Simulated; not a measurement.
Input and command of a plane-wave DFT calculation:

```yaml
crystal:
  lattice:
    - [0.0, 2.919656636, 2.919656636]
    - [5.8393132719, 2.919656636, -2.919656636]
    - [-5.8393132719, 2.919656636, -2.919656636]
  atoms:
    - { symbol: As, position: [0.0, 0.5, 0.5] }
    - { symbol: As, position: [0.5, 1.0, 0.5] }
    - { symbol: As, position: [0.5, 0.5, 0.0] }
    - { symbol: As, position: [0.0, 0.0, 0.0] }
    - { symbol: Au, position: [0.5, 0.125, 0.875] }
    - { symbol: Au, position: [0.0, 0.625, 0.875] }
    - { symbol: Au, position: [0.0, 0.125, 0.375] }
    - { symbol: Au, position: [0.5, 0.625, 0.375] }
basis:
  ecutwfc: 420
kpoints:
  mp_grid: { grid: [6, 4, 4] }
hamiltonian:
  xc: pbe
scf:
  occupations: { method: gaussian, width: 0.1 }
output:
  forces: true
  stress: true
  eigenvalues: true
```

```bash
dft run input.yaml --threads 1 --pin off --max-ram 2560MiB --backend cpu --events-out ev --progress --plain --runs-dir out
```

Processor: Intel(R) Xeon(R) 6975P-C (Granite Rapids), 1 thread, on a host shared with other jobs.

Task: Estimate time, memory and problem size.

Result: About 16 s on 1 thread of Intel(R) Xeon(R) 6975P-C (Granite Rapids), with other jobs on the host, peak memory 0.63 GiB. It solves 82 bands at 28 k points (the mesh reduced by the symmetry that the task leaves, which can be less than the crystal's) with about 3879 plane waves, in 7 SCF iterations.
